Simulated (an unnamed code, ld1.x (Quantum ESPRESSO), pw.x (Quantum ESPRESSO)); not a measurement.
Mn: does the TM potential hold in the solid?

manganese, norm-conserving Troullier–Martins (Kleinman–Bylander form), made with ld1.x (Quantum ESPRESSO) 7.5 (PBE, scalar-relativistic). Core [Ar], reference 3d5 4s2 4p0. Waves: 4s (bound): rc 1.95 bohr; 4p (bound, empty): rc 3.10 bohr; 3d (bound): rc 1.80 bohr. Local part: all-electron potential smoothed inside 2.55 bohr (lloc = -1). Core correction: Bessel-smoothed model core inside 1.25 bohr.

Crystal test: fcc Mn in pw.x 7.5, no spin, 16³ k-points, Fermi–Dirac smearing 0.01 Ry, cutoffs 145/580 Ry. The reference is all-electron LAPW (unnamed code) with the same functional, mesh and smearing; V0 and B0 come from Birch–Murnaghan fits to the pressures at five volumes. Errors are pseudo minus all-electron; Δ is the rms difference of the E(V) curves that follow from these fits, minima aligned, over ±6 % about the mean V0. Mesh and smearing are coarse, so the numbers serve the comparison and aren't converged zero-temperature values; the lattice is a test structure that the element need not adopt. Spin polarisation and strong correlation are left out, which matters for this element.

```tsv
V (Å³/atom)	P all-electron (GPa)	P pseudo (GPa)
10.233	15.96	24.79
10.503	7.46	15.46
10.772	0.05	7.30
11.041	-6.42	0.16
11.311	-12.07	-6.07
```

All-electron: a0 = 3.506 Å (V0 = 10.77 Å³/atom), B0 = 276.5 GPa.

Pseudopotential: mean pressure error (GPa): +7.33; a0 (Å): 3.535; a0 error (%): +0.84; B0 error (%): -1.4; Δ (meV/atom): 16.5. The largest radius (3.10 bohr) exceeds half the bond length (2.34 bohr), so the spheres overlap, which is one possible source of error among others. This is a poor potential for the solid. Atomic configuration tests: 1 of 7 tests not solved or not reliable.

**Question.** At the middle volume, how do free energy and pressure move when the wave cutoff is lowered (ecutrho kept at four times it)?

**Answer.**

```tsv
cutoff (Ry)	shift of F (meV/atom)	shift of P (GPa)
65	+786.8	-83.22
87	+18.1	-1.16
116	+10.0	-0.02
```

The run at the middle volume (145 k-points, 6 iterations) took about 32 s on one core of a shared host (Neoverse-V1, 32 threads, 247 GiB, load 19).
